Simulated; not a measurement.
# LuAu (CsCl type): how the settings move a single-point run

Question: which choices in the input matter for LuAu (CsCl type)?

Method: reference: DFT PBE, scalar-relativistic, plane waves, PAW.

1 further run of the same task is left out (set aside as unsound or not needed).

## 1. The system as given

The structure is cubic, space group Pm-3m (No. 221). Conventional cell: a = 3.535 Å, b = 3.535 Å, c = 3.535 Å, α = 90.00°, β = 90.00°, γ = 90.00°. Around Lu (site symmetry m-3m) lie 8 Au at 3.06 Å. Au (site symmetry m-3m) is surrounded by 8 Lu at 3.06 Å.

Structure file:

```cif
data_structure
_symmetry_space_group_name_H-M 'P 1'
_symmetry_Int_Tables_number 1
_cell_length_a 3.5352
_cell_length_b 3.5352
_cell_length_c 3.5352
_cell_angle_alpha 90.000
_cell_angle_beta 90.000
_cell_angle_gamma 90.000
_cell_volume 44.18
loop_
_atom_site_label
_atom_site_type_symbol
_atom_site_fract_x
_atom_site_fract_y
_atom_site_fract_z
_atom_site_occupancy
Lu1 Lu 0.00000 0.00000 0.00000 1
Au1 Au 0.50000 0.50000 0.50000 1
```

## 2. Reference

The input, input.yaml:

```yaml
crystal:
  lattice:
    - [3.5351945587, 0.0, 0.0]
    - [0.0, 3.5351945587, 0.0]
    - [0.0, 0.0, 3.5351945587]
  atoms:
    - { symbol: Lu, position: [0.0, 0.0, 0.0] }
    - { symbol: Au, position: [0.5, 0.5, 0.5] }
basis:
  ecutwfc: 420
  ecutrho_ratio: 4
kpoints:
  mp_grid: { grid: [10, 10, 10] }
hamiltonian:
  xc: pbe
scf:
  occupations: { method: gaussian, width: 0.05 }
output:
  forces: true
  stress: true
  eigenvalues: true
```

On the command line:

```sh
$ dft run input.yaml --threads 2 --pin off --max-ram 2662MiB --backend cpu --events-out ev --progress --plain --runs-dir out
```

## 3. Changed: same input

input.yaml, as its differences from that of step 2:

```diff
@@ -20,2 +20,5 @@
   stress: true
-  eigenvalues: true
+  write_density: true
+  write_potential: true
+  elf: true
+  volumetric_format: npy
```

## 4. Changed: basis.precision f64, mp_grid.shift [0.5, 0.5, 0.5], eigensolver.kind davidson

input.yaml, as its differences from that of step 2:

```diff
@@ -11,4 +11,5 @@
   ecutrho_ratio: 4
+  precision: f64
 kpoints:
-  mp_grid: { grid: [10, 10, 10] }
+  mp_grid: { grid: [10, 10, 10], shift: [0.5, 0.5, 0.5] }
 hamiltonian:
@@ -17,2 +18,3 @@
   occupations: { method: gaussian, width: 0.05 }
+  eigensolver: { kind: davidson }
 output:
@@ -20,2 +22,5 @@
   stress: true
-  eigenvalues: true
+  write_density: true
+  write_potential: true
+  elf: true
+  volumetric_format: npy
```

## 5. Changing settings: xc revpbe, occupations.method tetrahedron, width left out

input.yaml, as its differences from that of step 2:

```diff
@@ -14,5 +14,5 @@
 hamiltonian:
-  xc: pbe
+  xc: revpbe
 scf:
-  occupations: { method: gaussian, width: 0.05 }
+  occupations: { method: tetrahedron }
 output:
@@ -20,2 +20 @@
   stress: true
-  eigenvalues: true
```

## 6. Changing settings: ecutwfc 200 eV, n_extra_bands 4

input.yaml, as its differences from that of step 2:

```diff
@@ -9,3 +9,3 @@
 basis:
-  ecutwfc: 420
+  ecutwfc: "200 eV"
   ecutrho_ratio: 4
@@ -17,2 +17,3 @@
   occupations: { method: gaussian, width: 0.05 }
+  n_extra_bands: 4
 output:
@@ -20,2 +21 @@
   stress: true
-  eigenvalues: true
```

**Question.** What will these runs give? Wanted: for each run, ending; energy change; pressure; gap; force.

As calculated:

```csv
run,ending,energy change,pressure (GPa),gap (eV),force (eV/Å),cycles,time
reference,converged,0,0.0,0.00,0.00,6,2.8 s
1: same input,converged,0.0 meV/atom,0.0,0.00,0.00,6,2.7 s
"2: basis.precision f64, mp_grid.shift [0.5, 0.5, 0.5], eigensolver.kind davidson",converged,+0.7 meV/atom,-0.3,0.00,0.00,7,2.1 s
"3: xc revpbe, occupations.method tetrahedron, width left out",converged,not comparable,2.1,0.00,0.00,7,2.1 s
"4: ecutwfc 200 eV, n_extra_bands 4",converged,+8.68 eV/atom,1.6,0.00,0.00,9,1.1 s
```

Times don't compare one to one where runs were asked for different outputs or read a saved state (see the inputs); cycles may leave out searches for a lower state.

Residual by cycle in the longest SCF loop of each run; runs are numbered as in the table. The quantity is the density residual dr2, in eV.

```csv
cycle,reference,run 1,run 2,run 3,run 4
1,0.00131,0.00131,0.00228,0.00142,2.74
2,2.9e-4,2.9e-4,4.5e-4,5.9e-4,0.412
3,1.9e-4,1.9e-4,1.3e-4,5.6e-5,0.133
4,4.1e-5,4.1e-5,2.7e-5,1.7e-5,0.0123
5,1.3e-6,1.3e-6,1.2e-6,3.0e-6,8.0e-4
6,9.7e-8,9.7e-8,1.6e-7,2.3e-7,6.6e-5
7,-,-,2.9e-9,7.7e-9,2.2e-6
8,-,-,-,-,1.9e-7
9,-,-,-,-,4.2e-9
```

**Reading.** Of the converged runs whose energies compare with the reference's, «ecutwfc 200 eV, n_extra_bands 4» moves the energy most (+8.68 eV/atom) and «same input» least (0.0 meV/atom). Run 4 ran under the cutoff that the potentials recommend, as the log warns, so basis error is mixed into its values.

Time and hardware: 5 timed runs behind this (inputs of 2 atoms) needed 1.1 to 2.8 s of wall time each (median 2.1 s), on 2 threads of Arm Neoverse V1. Among them: PBE single point, 2.8 s. The hosts were shared, so the times are rough. The program was a development build.
